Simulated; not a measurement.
# A two-dimensional sheet of HfS₂ of the 1T type: a line through a two-coordinate scan

Aim: follow the energy of a two-dimensional sheet of HfS₂ of the 1T type (3 atoms in the cell) along one coordinate, thickness: height of S2 above S3, all heights scaled alike, with the other held at lattice constant a of the sheet (both vectors scaled alike) = 3.401 Å.

Method: DFT PBE+D3(BJ), scalar-relativistic, plane waves, PAW.

19 further runs of the same task are left out: 19 set aside as unsound or not needed. Runs told in other sessions of the task aren't counted.

### 1 The starting structure

Symmetry: P-3m1, No. 164, trigonal system. Conventional cell: a = 3.401 Å, b = 3.401 Å, c = 32.000 Å, α = 90.00°, β = 90.00°, γ = 120.00°. Around Hf (site symmetry -3m) lie 6 S at 2.38 Å. S (site symmetry 3m) is surrounded by 3 Hf at 2.38 Å.

As a file:

```
CELL_PARAMETERS angstrom
3.40100 0.00000 0.00000
-1.70050 2.94535 0.00000
0.00000 0.00000 32.00000
ATOMIC_POSITIONS crystal
Hf 0.00000 0.00000 0.50000
S 0.33333 0.66667 0.54194
S 0.66667 0.33333 0.45806
```

This is the geometry of the first run shown, built on a cell relaxed beforehand with the same method.

### 2 The scan

Atoms count from 1 in the order of the input.

The lattice constant and the thickness of a sheet are varied, nothing relaxed.

- lattice constant a of the sheet (both vectors scaled alike): 7 values from 3.401 to 3.836 Å
- thickness: height of S2 above S3, all heights scaled alike: 7 values from 2.684 to 3.138 Å

Nothing else is relaxed. Points are written as (first, second).

### 3 The run at (3.401 Å, 2.684 Å)

Along c the cell is not periodic, so the sheet has no images above or below.

Contents of input.yaml:

```yaml
crystal:
  lattice:
    - [3.401, 0.0, 0.0]
    - [-1.7005, 2.9453523983, 0.0]
    - [0.0, 0.0, 32.0]
  atoms:
    - { symbol: Hf, position: [0.0, 0.0, 0.5] }
    - { symbol: S, position: [0.3333333333, 0.6666666667, 0.5419375] }
    - { symbol: S, position: [0.6666666667, 0.3333333333, 0.4580625] }
  periodic: [true, true, false]
basis:
  ecutwfc: 420
kpoints:
  mp_grid: { grid: [9, 9, 1] }
hamiltonian:
  xc: pbe
  pseudopotentials: { kind: paw, paw: { folder: soft_1 } }
  dispersion: d3bj
scf:
  occupations: { method: gaussian, width: 0.02 }
output:
  forces: true
  stress: true
  eigenvalues: true
```

On the command line:

```bash
$ dft run input.yaml --threads 1 --pin off --max-ram 3072MiB --backend cpu --events-out ev --progress --plain --runs-dir out
```

What it wrote, shortened:

```text
Warning: RAYON_NUM_THREADS=1 ignored (pool sized by the plan → 1); use --threads N
[...]
Pseudopotentials: kind: paw
Pseudopotential: Hf, paw, valence charge 26, recommended cutoff 420 eV (normal), <dir>
Pseudopotential: S, paw, valence charge 6, recommended cutoff 420 eV (normal), <dir>
Functional definition: PBE
[...]
Crystal: 3 atoms, lattice volume = 320.549 Å³
Basis set: ecut = 420 eV, 6287 PW (Γ), exchange–correlation on 48×48×432 points (8 copies of the dense FFT grid, shifted against one another)
Bands: 23, of which v1, the nominal top of the filled ones, is band 19 counted from 1 (18 counted from 0)
Symmetry: 12 space group operations
Space group: P-3m1 (ITA 164), of the structure as read, at distance tolerance 6.8e-5 Å
k-points: 12 of 81
[...]
SCF iter   1: F=—  HF=-17531.617446 eV  |F-HF|=—  |Δ(HF+E_count)|=         —  Δρ=2.36e-2  dr2=2.57e0  ethr=3.10e-3  ⟨swp⟩=20.8  Hψ=2644  notcnv=0
[...]
SCF iter   9: F=-17530.766169 eV  HF=-17530.766169 eV  |F-HF|=2.35e-8  |Δ(HF+E_count)|=   1.94e-7  Δρ=3.57e-6  dr2=3.17e-8  ethr=2.63e-10  ⟨swp⟩=14.3  Hψ=2149  notcnv=0
[...]
SCF converged after 9 iterations
Free energy (F): -17530.766169 eV
[...]
E sigma→0 (E₀):  -17530.766169 eV
Fermi energy:    -5.369711 eV
[...]
--- Forces (eV/Å), atoms counted from 1 ---
  atom   1  Hf    -0.00000000     0.00000000     0.00000000
  atom   2  S      0.00000000     0.00000000     3.39408741
  atom   3  S      0.00000000    -0.00000000    -3.39408741
[...]
--- 2D stress c σ (N/m, compression-positive) ---
       16.844542       0.000000       0.000000
        0.000000      16.844542       0.000000
        0.000000       0.000000       0.000000
  P = ½ c Tr σ = 16.8445 N/m
--- Band table (eV; the first three rows and the last of 12) ---
  k-point 0: bands = ["-67.2872", "-36.1719", "-35.9424", "-35.9424", "-19.9609", "-18.1133", "-17.1744", "-17.1744", "-17.1707", "-17.1341", "-17.1341", "-17.1180", "-16.9183", "-10.9774", "-9.4081", "-9.4081", "-7.2074", "-5.8563", "-5.8563", "-4.0340", "-4.0340", "-2.9444", "-0.4648"]
[...]
```

Run time: 5.7 s. Hardware: 1 thread of Arm Neoverse V2, shared host; peak memory 0.48 GiB.

Read from this run: gap on the mesh 0.97 eV; ionisation potential 5.86 eV; electron affinity 4.88 eV.

### 4 Variant: xc_grid 4

Changes to input.yaml since step 3:

```diff
@@ -12,2 +12,3 @@
   ecutwfc: 420
+  xc_grid: 4
 kpoints:
@@ -22,3 +23,3 @@
   forces: true
+  eigenvalues: true
   stress: true
-  eigenvalues: true
```

On the command line:

```bash
$ dft run input.yaml --threads 1 --pin off --max-ram 3072MiB --backend cpu --events-out ev --progress --plain --runs-dir out
```

What it wrote, shortened:

```text
Warning: RAYON_NUM_THREADS=1 ignored (pool sized by the plan → 1); use --threads N
[...]
[... 4 set-up lines as earlier in the session ...]
[...]
Crystal: 3 atoms, lattice volume = 320.549 Å³
Basis set: ecut = 420 eV, 6287 PW (Γ), exchange–correlation on 96×96×864 points (64 copies of the dense FFT grid, shifted against one another)
Bands: 23, of which v1, the nominal top of the filled ones, is band 19 counted from 1 (18 counted from 0)
[... 2 set-up lines as earlier in the session ...]
k-points: 12 of 81
[...]
SCF iter   1: F=—  HF=-17531.617503 eV  |F-HF|=—  |Δ(HF+E_count)|=         —  Δρ=2.36e-2  dr2=2.57e0  ethr=3.10e-3  ⟨swp⟩=20.8  Hψ=2644  notcnv=0
[...]
SCF iter   9: F=-17530.766169 eV  HF=-17530.766169 eV  |F-HF|=2.33e-8  |Δ(HF+E_count)|=   1.79e-7  Δρ=3.62e-6  dr2=3.27e-8  ethr=2.63e-10  ⟨swp⟩=14.0  Hψ=2156  notcnv=0
[...]
SCF converged after 9 iterations
Free energy (F): -17530.766169 eV
[...]
E sigma→0 (E₀):  -17530.766169 eV
Fermi energy:    -5.369715 eV
[...]
--- Forces (eV/Å), atoms counted from 1 ---
  atom   1  Hf    -0.00000000     0.00000000     0.00000000
  atom   2  S      0.00000000     0.00000000     3.39408498
  atom   3  S     -0.00000000    -0.00000000    -3.39408498
[...]
--- 2D stress c σ (N/m, compression-positive) ---
       16.844528       0.000000       0.000000
        0.000000      16.844528       0.000000
        0.000000       0.000000       0.000000
  P = ½ c Tr σ = 16.8445 N/m
--- Band table (eV; the first three rows and the last of 12) ---
  k-point 0: bands = ["-67.2872", "-36.1719", "-35.9424", "-35.9424", "-19.9609", "-18.1133", "-17.1744", "-17.1744", "-17.1707", "-17.1341", "-17.1341", "-17.1181", "-16.9183", "-10.9774", "-9.4081", "-9.4081", "-7.2074", "-5.8563", "-5.8563", "-4.0340", "-4.0340", "-2.9444", "-0.4648"]
[...]
```

Wall time 6.6 s (1 thread of Arm Neoverse V2, shared host); peak memory 0.78 GiB.

```csv
run,ending,energy change,gap (eV),force (eV/Å),cycles,time
step 3,converged,0,0.97,3.39,9,5.7 s
variant,converged,0.0 meV/atom,0.97,3.39,9,6.6 s
```

Changing the numerical grids hardly moves the energy: 0.0 meV/atom.

### 5 Grid point (3.401 Å, 2.760 Å)

Changes to input.yaml since step 3:

```diff
@@ -7,4 +7,4 @@
     - { symbol: Hf, position: [0.0, 0.0, 0.5] }
-    - { symbol: S, position: [0.3333333333, 0.6666666667, 0.5419375] }
-    - { symbol: S, position: [0.6666666667, 0.3333333333, 0.4580625] }
+    - { symbol: S, position: [0.3333333333, 0.6666666667, 0.543125] }
+    - { symbol: S, position: [0.6666666667, 0.3333333333, 0.456875] }
   periodic: [true, true, false]
```

On the command line:

```bash
$ dft run input.yaml --threads 1 --pin off --max-ram 3072MiB --backend cpu --events-out ev --progress --plain --runs-dir out
```

What it wrote, shortened:

```text
Warning: RAYON_NUM_THREADS=1 ignored (pool sized by the plan → 1); use --threads N
[...]
[... 4 set-up lines as earlier in the session ...]
[...]
Crystal: 3 atoms, lattice volume = 320.549 Å³
Basis set: ecut = 420 eV, 6287 PW (Γ), exchange–correlation on 48×48×432 points (8 copies of the dense FFT grid, shifted against one another)
Bands: 23, of which v1, the nominal top of the filled ones, is band 19 counted from 1 (18 counted from 0)
[... 2 set-up lines as earlier in the session ...]
k-points: 12 of 81
[...]
SCF iter   1: F=—  HF=-17531.821122 eV  |F-HF|=—  |Δ(HF+E_count)|=         —  Δρ=2.33e-2  dr2=2.49e0  ethr=3.10e-3  ⟨swp⟩=21.0  Hψ=2710  notcnv=0
[...]
SCF iter   9: F=-17530.998285 eV  HF=-17530.998285 eV  |F-HF|=6.69e-10  |Δ(HF+E_count)|=   1.96e-9  Δρ=1.22e-6  dr2=4.94e-9  ethr=2.63e-10  ⟨swp⟩=13.6  Hψ=1953  notcnv=0
[...]
SCF converged after 9 iterations
Free energy (F): -17530.998285 eV
[...]
E sigma→0 (E₀):  -17530.998285 eV
Fermi energy:    -5.420165 eV
[...]
--- Forces (eV/Å), atoms counted from 1 ---
  atom   1  Hf     0.00000000    -0.00000000     0.00000000
  atom   2  S      0.00000000     0.00000000     2.71774717
  atom   3  S      0.00000000    -0.00000000    -2.71774717
[...]
--- 2D stress c σ (N/m, compression-positive) ---
       14.743583       0.000000       0.000000
        0.000000      14.743583       0.000000
        0.000000       0.000000       0.000000
  P = ½ c Tr σ = 14.7436 N/m
--- Band table (eV; the first three rows and the last of 12) ---
  k-point 0: bands = ["-67.3635", "-36.2194", "-35.9938", "-35.9938", "-19.8560", "-18.1405", "-17.2542", "-17.2529", "-17.2529", "-17.2166", "-17.2166", "-17.2025", "-17.0171", "-10.9576", "-9.2030", "-9.2030", "-7.2655", "-5.8465", "-5.8465", "-3.9904", "-3.9904", "-3.1182", "-0.4816"]
[...]
```

It took 5.5 s on 1 thread of Arm Neoverse V2, shared host; peak memory 0.47 GiB.

Read from this run: gap on the mesh 0.85 eV; ionisation potential 5.85 eV; electron affinity 4.99 eV.

### 6 Point (3.401 Å, 2.835 Å)

Changes to input.yaml since step 5:

```diff
@@ -7,4 +7,4 @@
     - { symbol: Hf, position: [0.0, 0.0, 0.5] }
-    - { symbol: S, position: [0.3333333333, 0.6666666667, 0.543125] }
-    - { symbol: S, position: [0.6666666667, 0.3333333333, 0.456875] }
+    - { symbol: S, position: [0.3333333333, 0.6666666667, 0.544296875] }
+    - { symbol: S, position: [0.6666666667, 0.3333333333, 0.455703125] }
   periodic: [true, true, false]
```

On the command line:

```bash
$ dft run input.yaml --threads 1 --pin off --max-ram 3072MiB --backend cpu --events-out ev --progress --plain --runs-dir out
```

What it wrote, shortened:

```text
[...]
SCF converged after 9 iterations
Free energy (F): -17531.177747 eV
[...]
E sigma→0 (E₀):  -17531.177747 eV
Fermi energy:    -5.461651 eV
[...]
--- Forces (eV/Å), atoms counted from 1 ---
  atom   1  Hf     0.00000000     0.00000000     0.00000000
  atom   2  S      0.00000000     0.00000000     2.07159136
  atom   3  S     -0.00000000    -0.00000000    -2.07159136
[...]
--- 2D stress c σ (N/m, compression-positive) ---
       12.856675       0.000000       0.000000
        0.000000      12.856675       0.000000
        0.000000       0.000000       0.000000
  P = ½ c Tr σ = 12.8567 N/m
--- Band table (eV; the first three rows and the last of 12) ---
  k-point 0: bands = ["-67.4399", "-36.2662", "-36.0481", "-36.0481", "-19.7550", "-18.1625", "-17.3378", "-17.3315", "-17.3315", "-17.2989", "-17.2989", "-17.2871", "-17.1129", "-10.9382", "-9.0041", "-9.0041", "-7.3218", "-5.8287", "-5.8287", "-3.9495", "-3.9495", "-3.2856", "-0.5004"]
[...]
```

It took 5.5 s on 1 thread of Arm Neoverse V2, shared host; peak memory 0.48 GiB.

From the log: gap on the mesh 0.73 eV; ionisation potential 5.83 eV; electron affinity 5.09 eV.

### 7 Grid point (3.401 Å, 2.911 Å)

Changes to input.yaml since step 6:

```diff
@@ -7,4 +7,4 @@
     - { symbol: Hf, position: [0.0, 0.0, 0.5] }
-    - { symbol: S, position: [0.3333333333, 0.6666666667, 0.544296875] }
-    - { symbol: S, position: [0.6666666667, 0.3333333333, 0.455703125] }
+    - { symbol: S, position: [0.3333333333, 0.6666666667, 0.545484375] }
+    - { symbol: S, position: [0.6666666667, 0.3333333333, 0.454515625] }
   periodic: [true, true, false]
```

On the command line:

```bash
$ dft run input.yaml --threads 1 --pin off --max-ram 3072MiB --backend cpu --events-out ev --progress --plain --runs-dir out
```

What it wrote, shortened:

```text
[...]
SCF converged after 8 iterations
Free energy (F): -17531.311034 eV
[...]
E sigma→0 (E₀):  -17531.311034 eV
Fermi energy:    -5.496424 eV
[...]
--- Forces (eV/Å), atoms counted from 1 ---
  atom   1  Hf     0.00000000    -0.00000000     0.00000000
  atom   2  S      0.00000000     0.00000000     1.44007814
  atom   3  S     -0.00000000    -0.00000000    -1.44007814
[...]
--- 2D stress c σ (N/m, compression-positive) ---
       11.125750       0.000000       0.000000
       -0.000000      11.125750       0.000000
        0.000000       0.000000       0.000000
  P = ½ c Tr σ = 11.1258 N/m
--- Band table (eV; the first three rows and the last of 12) ---
  k-point 0: bands = ["-67.5185", "-36.3141", "-36.1065", "-36.1065", "-19.6550", "-18.1803", "-17.4235", "-17.4123", "-17.4123", "-17.3830", "-17.3830", "-17.3741", "-17.2084", "-10.9194", "-8.8066", "-8.8066", "-7.3777", "-5.8034", "-5.8034", "-3.9113", "-3.9113", "-3.4516", "-0.5224"]
[...]
```

Wall time 5.6 s (1 thread of Arm Neoverse V2, shared host); peak memory 0.47 GiB.

Read from this run: gap on the mesh 0.61 eV (a mesh can miss band crossings, so it may be none).

### 8 Grid point (3.401 Å, 2.987 Å)

Changes to input.yaml since step 7:

```diff
@@ -7,4 +7,4 @@
     - { symbol: Hf, position: [0.0, 0.0, 0.5] }
-    - { symbol: S, position: [0.3333333333, 0.6666666667, 0.545484375] }
-    - { symbol: S, position: [0.6666666667, 0.3333333333, 0.454515625] }
+    - { symbol: S, position: [0.3333333333, 0.6666666667, 0.546671875] }
+    - { symbol: S, position: [0.6666666667, 0.3333333333, 0.453328125] }
   periodic: [true, true, false]
```

On the command line:

```bash
$ dft run input.yaml --threads 1 --pin off --max-ram 3072MiB --backend cpu --events-out ev --progress --plain --runs-dir out
```

What it wrote, shortened:

```text
Warning: RAYON_NUM_THREADS=1 ignored (pool sized by the plan → 1); use --threads N
[...]
[... 4 set-up lines as earlier in the session ...]
[...]
Crystal: 3 atoms, lattice volume = 320.549 Å³
Basis set: ecut = 420 eV, 6287 PW (Γ), exchange–correlation on 48×48×432 points (8 copies of the dense FFT grid, shifted against one another)
Bands: 23, of which v1, the nominal top of the filled ones, is band 19 counted from 1 (18 counted from 0)
[... 2 set-up lines as earlier in the session ...]
k-points: 12 of 81
[...]
SCF iter   1: F=—  HF=-17532.161679 eV  |F-HF|=—  |Δ(HF+E_count)|=         —  Δρ=2.28e-2  dr2=2.36e0  ethr=3.10e-3  ⟨swp⟩=20.4  Hψ=2547  notcnv=0
[...]
SCF iter   9: F=-17531.397252 eV  HF=-17531.397252 eV  |F-HF|=3.35e-10  |Δ(HF+E_count)|=   9.45e-8  Δρ=1.58e-6  dr2=4.66e-9  ethr=2.63e-10  ⟨swp⟩=13.1  Hψ=1817  notcnv=0
[...]
SCF converged after 9 iterations
Free energy (F): -17531.397252 eV
[...]
E sigma→0 (E₀):  -17531.397252 eV
Fermi energy:    -5.523847 eV
[...]
--- Forces (eV/Å), atoms counted from 1 ---
  atom   1  Hf     0.00000000    -0.00000000     0.00000000
  atom   2  S      0.00000000     0.00000000     0.83313099
  atom   3  S     -0.00000000    -0.00000000    -0.83313099
[...]
--- 2D stress c σ (N/m, compression-positive) ---
        9.567460       0.000000       0.000000
        0.000000       9.567460       0.000000
        0.000000       0.000000       0.000000
  P = ½ c Tr σ = 9.5675 N/m
--- Band table (eV; the first three rows and the last of 12) ---
  k-point 0: bands = ["-67.5973", "-36.3616", "-36.1672", "-36.1672", "-19.5562", "-18.1932", "-17.5088", "-17.4931", "-17.4931", "-17.4666", "-17.4666", "-17.4610", "-17.3008", "-10.9014", "-8.6123", "-8.6123", "-7.4311", "-5.7708", "-5.7708", "-3.8759", "-3.8759", "-3.6139", "-0.5481"]
[...]
```

Run time: 5.5 s. Hardware: 1 thread of Arm Neoverse V2, shared host; peak memory 0.47 GiB.

This gives gap on the mesh 0.49 eV (a mesh can miss band crossings, so it may be none).

### 9 Point (3.401 Å, 3.138 Å)

Changes to input.yaml since step 8:

```diff
@@ -7,4 +7,4 @@
     - { symbol: Hf, position: [0.0, 0.0, 0.5] }
-    - { symbol: S, position: [0.3333333333, 0.6666666667, 0.546671875] }
-    - { symbol: S, position: [0.6666666667, 0.3333333333, 0.453328125] }
+    - { symbol: S, position: [0.3333333333, 0.6666666667, 0.54903125] }
+    - { symbol: S, position: [0.6666666667, 0.3333333333, 0.45096875] }
   periodic: [true, true, false]
```

On the command line:

```bash
$ dft run input.yaml --threads 1 --pin off --max-ram 3072MiB --backend cpu --events-out ev --progress --plain --runs-dir out
```

What it wrote, shortened:

```text
Warning: RAYON_NUM_THREADS=1 ignored (pool sized by the plan → 1); use --threads N
[...]
[... 4 set-up lines as earlier in the session ...]
[...]
Crystal: 3 atoms, lattice volume = 320.549 Å³
Basis set: ecut = 420 eV, 6287 PW (Γ), exchange–correlation on 48×48×432 points (8 copies of the dense FFT grid, shifted against one another)
Bands: 23, of which v1, the nominal top of the filled ones, is band 19 counted from 1 (18 counted from 0)
[... 2 set-up lines as earlier in the session ...]
k-points: 12 of 81
[...]
SCF iter   1: F=—  HF=-17532.188589 eV  |F-HF|=—  |Δ(HF+E_count)|=         —  Δρ=2.26e-2  dr2=2.40e0  ethr=3.10e-3  ⟨swp⟩=19.3  Hψ=2433  notcnv=0
[...]
SCF iter   9: F=-17531.436608 eV  HF=-17531.436608 eV  |F-HF|=3.66e-8  |Δ(HF+E_count)|=   2.08e-7  Δρ=3.30e-6  dr2=3.45e-8  ethr=2.63e-10  ⟨swp⟩=13.8  Hψ=2015  notcnv=0
[...]
SCF converged after 9 iterations
Free energy (F): -17531.436608 eV
[...]
E sigma→0 (E₀):  -17531.436608 eV
Fermi energy:    -5.561854 eV
[...]
--- Forces (eV/Å), atoms counted from 1 ---
  atom   1  Hf    -0.00000000     0.00000000     0.00000000
  atom   2  S      0.00000000     0.00000000    -0.29380832
  atom   3  S      0.00000000    -0.00000000     0.29380832
[...]
--- 2D stress c σ (N/m, compression-positive) ---
        6.952960       0.000000       0.000000
        0.000000       6.952960       0.000000
        0.000000       0.000000       0.000000
  P = ½ c Tr σ = 6.9530 N/m
--- Band table (eV; the first three rows and the last of 12) ---
  k-point 0: bands = ["-67.7539", "-36.4565", "-36.2933", "-36.2933", "-19.3642", "-18.2081", "-17.6770", "-17.6532", "-17.6532", "-17.6328", "-17.6314", "-17.6314", "-17.4755", "-10.8710", "-8.2381", "-8.2381", "-7.5316", "-5.6892", "-5.6892", "-3.9291", "-3.8175", "-3.8175", "-0.6114"]
[...]
```

Run time: 5.5 s. Hardware: 1 thread of Arm Neoverse V2, shared host; peak memory 0.47 GiB.

This gives gap on the mesh 0.26 eV (a mesh can miss band crossings, so it may be none).

### 10 What came out

```
thickness: height of S2 above S3, all heights scaled alike (Å)  step  energy (meV/atom)  slope (meV/atom per Å)  band gap on the k-mesh (eV)
                                                         2.684     3                224                   −1131                         0.97
                                                         2.760     5                147                    −906                         0.85
                                                         2.835     6                 87                    −691                         0.73
                                                         2.911     7                 42                    −480                         0.61
                                                         2.987     8                 14                    −278                         0.49
                                                         3.062     –                  0                     −87                         0.38
                                                         3.138     9               0.49                      98                         0.26
```

Energies count from the lowest point of the line. Rows without a step come from runs not printed here or follow by symmetry. Slopes come from the forces (and the stress, where the cell changes), not from differences of energies.

```csv
run,outcome
"step 4, run with xc_grid 4 (against step 3)",0.0 meV/atom
```

The lowest point computed on the line is at 3.062 Å. A fit to energies and slopes at the lowest point and its two neighbours puts the minimum at 3.0972 Å, with a curvature of about 2400 meV/atom per Å². The highest point computed, at 2.684 Å, lies 224 meV/atom above the lowest. This is one cut through a surface in two coordinates; the map's lowest point lies off it. Spin-orbit coupling is left out, which matters for the bands of Hf.

These are semilocal Kohn-Sham gaps, which aren't the measured quantity. Such gaps usually fall short of the measured ones.
